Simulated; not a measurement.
Two states of EuBPd₃

```xyz
10
Lattice="8.3295 0.0031 0.0033 0.0015 4.1548 0.0080 0.0017 0.0080 4.1681" Properties=species:S:1:pos:R:3 pbc="T T T"
Eu    0.1725    4.0787    4.1610
Eu    4.1593    0.0316    0.0128
Pd    0.0158    2.0262    2.0694
Pd    4.1560    2.0092    2.0437
Pd    2.0785    4.1366    2.1475
Pd    6.3347    0.0472    2.1029
Pd    2.0074    1.9488    4.1195
Pd    6.2274    2.1024    0.0452
B     1.9899    2.1520    2.0761
B     6.2368    2.0513    1.9937
```

Level: PBE; 420 eV; 2×4×4 (shifted by 0.5, 0.5, 0.5 steps) mesh; gaussian occupations (width 0.0354 eV); the program, fixed geometry.

State A: Eu1 up, Eu2 down (collinear spin). State B: Eu1 up, Eu2 up (collinear spin).

Task: Which state is lower, and how do they differ?

Result: State B is lower by 2.3 meV an atom at zero smearing. So small a gap isn't resolved on this mesh where a state is a metal.

| state | free energy (meV/atom) | largest moment in a small sphere (μB) | net moment (μB/cell) | gap on mesh (eV) | pressure (GPa) | largest force (eV/Å) |
| --- | --- | --- | --- | --- | --- | --- |
| A | 2.0 | 6.58 | 0.02 | metal | 26.2 | 1.99 |
| B | 0.0 | 6.57 | 13.50 | metal | 26.2 | 1.99 |

Origin: a strained cell with displaced atoms, so it need not be a known compound. Caveats: the k mesh is coarse if the cell is a metal; atoms or cell far from equilibrium; f shells without a U or exact exchange are poorly placed.

Of two timed runs behind this (inputs of 10 atoms), the shorter needed 63 s of wall time and the longer 70 s, on 2 threads (processor not recorded). The program was a development build.
